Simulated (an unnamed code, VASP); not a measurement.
**Two plane-wave programs on Fe**

```
CELL_PARAMETERS angstrom
-1.38080 1.38080 1.38080
1.38080 -1.38080 1.38080
1.38080 1.38080 -1.38080
ATOMIC_POSITIONS crystal
Fe 0.00000 0.00000 0.00000
```

Alike in both runs: task single point; functional PBE; k mesh 16 × 16 × 16; occupations methfessel-paxton of order 1, width 1 eV; no spin polarisation.

|  | VASP | unnamed code |
| --- | --- | --- |
| version | VASP 6.6.1 | unnamed code |
| potentials or method | VASP PAW PBE potentials, release 64 (Fe) | plane waves (420 eV) with PAW, scalar-relativistic |
| plane-wave cutoff (eV) | 520 | 420 |
| valence electrons in the cell | 8 | 16 |

```tsv
	VASP	unnamed code	unnamed code less VASP
pressure (GPa)	2.0	2.5	+0.55
```

The two sets of potentials don't hold the same shells in valence.

Caveats: the run has no spin polarisation. Spin polarisation is off, so any magnetic state and its effect on volume and gap are missing.

How long it took:

- unnamed code: 2.2 s of wall time on 1 thread of an Intel Xeon Platinum 8259CL (Skylake/Cascade Lake), started by `dft run input.yaml --threads 1 --pin off --max-ram 3584MiB --backend cpu --events-out ev --progress --plain --runs-dir out`.

Each run was timed once on a host shared with other jobs, which can slow it. A time includes anything else that the run computed. The unnamed code was a development build.
